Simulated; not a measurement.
The calculation used an electronic-structure code, DFT PBE, scalar-relativistic, plane waves, PAW. Settings: cutoff 420 eV, Γ-centred meshes spaced at most about 0.3 Å⁻¹, and about 0.25 Å⁻¹ or finer for metals (2π included), Gaussian smearing. Collinear spin in cells that started with moments and kept them past the coarse steps, no spin elsewhere.

These are static total energies at zero pressure. All come from trial cells, and lower structures may exist.

Question: Order these relaxed structures of ZrSnSe₃ by energy, lowest first, with the energy over the lowest of them.
A.

```cif
data_structure
_symmetry_space_group_name_H-M 'P4mm'
_symmetry_Int_Tables_number 99
_cell_length_a 5.0583
_cell_length_b 5.0583
_cell_length_c 6.1195
_cell_angle_alpha 90.000
_cell_angle_beta 90.000
_cell_angle_gamma 90.000
_cell_volume 156.58
loop_
_atom_site_label
_atom_site_type_symbol
_atom_site_symmetry_multiplicity
_atom_site_Wyckoff_symbol
_atom_site_fract_x
_atom_site_fract_y
_atom_site_fract_z
_atom_site_occupancy
Zr1 Zr 1 b 0.50000 0.50000 0.54847 1
Sn1 Sn 1 a 0.00000 0.00000 0.15217 1
Se1 Se 2 c 0.50000 0.00000 0.39675 1
Se2 Se 1 b 0.50000 0.50000 0.94346 1
```

B.

```cif
data_structure
_symmetry_space_group_name_H-M 'Pm-3m'
_symmetry_Int_Tables_number 221
_cell_length_a 5.2193
_cell_length_b 5.2193
_cell_length_c 5.2193
_cell_angle_alpha 90.000
_cell_angle_beta 90.000
_cell_angle_gamma 90.000
_cell_volume 142.18
loop_
_atom_site_label
_atom_site_type_symbol
_atom_site_symmetry_multiplicity
_atom_site_Wyckoff_symbol
_atom_site_fract_x
_atom_site_fract_y
_atom_site_fract_z
_atom_site_occupancy
Zr1 Zr 1 b 0.50000 0.50000 0.50000 1
Sn1 Sn 1 a 0.00000 0.00000 0.00000 1
Se1 Se 3 c 0.50000 0.50000 0.00000 1
```

C.

```cif
data_structure
_symmetry_space_group_name_H-M 'I4/mcm'
_symmetry_Int_Tables_number 140
_cell_length_a 7.2415
_cell_length_b 7.2415
_cell_length_c 10.1783
_cell_angle_alpha 90.000
_cell_angle_beta 90.000
_cell_angle_gamma 90.000
_cell_volume 533.74
loop_
_atom_site_label
_atom_site_type_symbol
_atom_site_symmetry_multiplicity
_atom_site_Wyckoff_symbol
_atom_site_fract_x
_atom_site_fract_y
_atom_site_fract_z
_atom_site_occupancy
Zr1 Zr 4 b 0.00000 0.50000 0.25000 1
Sn1 Sn 4 c 0.00000 0.00000 0.00000 1
Se1 Se 8 h 0.35570 0.85570 0.50000 1
Se2 Se 4 a 0.00000 0.00000 0.25000 1
```

D.

```cif
data_structure
_symmetry_space_group_name_H-M 'P-6m2'
_symmetry_Int_Tables_number 187
_cell_length_a 4.4587
_cell_length_b 4.4587
_cell_length_c 7.4434
_cell_angle_alpha 90.000
_cell_angle_beta 90.000
_cell_angle_gamma 120.000
_cell_volume 128.15
loop_
_atom_site_label
_atom_site_type_symbol
_atom_site_symmetry_multiplicity
_atom_site_Wyckoff_symbol
_atom_site_fract_x
_atom_site_fract_y
_atom_site_fract_z
_atom_site_occupancy
Zr1 Zr 1 a 0.00000 0.00000 0.00000 1
Sn1 Sn 1 f 0.66667 0.33333 0.50000 1
Se1 Se 2 h 0.33333 0.66667 0.25940 1
Se2 Se 1 e 0.66667 0.33333 0.00000 1
```

Answer: A (0 meV/atom), B (205 meV/atom), D (252 meV/atom), C (580 meV/atom). Forms: A P4mm, no spin; B cubic perovskite type, Pm-3m, no spin; D P-6m2, no spin; C I4/mcm, moments up to 0.6 μB. Counting Se atoms around Sn and Zr (those within 1.25 times the shortest such distance or 1.15 times the sum of covalent radii; a plus sign parts nearer from farther groups; the shortest distance is added where it is long for a bond): A has Zr 1+4, Sn 4; B has Zr 6, Sn 12 from 3.7 Å; D has Zr 3+6, Sn 6+2 from 3.1 Å; C has Zr 4+4, Sn 2+4.

Another magnetic order may lie lower. Cells relaxed within their symmetry can be saddle points. Some structure types and database cells were kept out of the candidates from the start, so a known form may be missing.

Time and hardware: 4 of the runs behind this (PBE cell relaxation; inputs of 5 to 10 atoms) took 58 s to 21 min of wall time each, on one thread of AMD EPYC 7R43 (Zen 3). Launch command: `dft run input.yaml --threads 1 --pin off --max-ram 2560MiB --backend cpu --events-out ev --progress --plain --runs-dir out`. The hosts were shared, so the times are rough. The program was a development build.
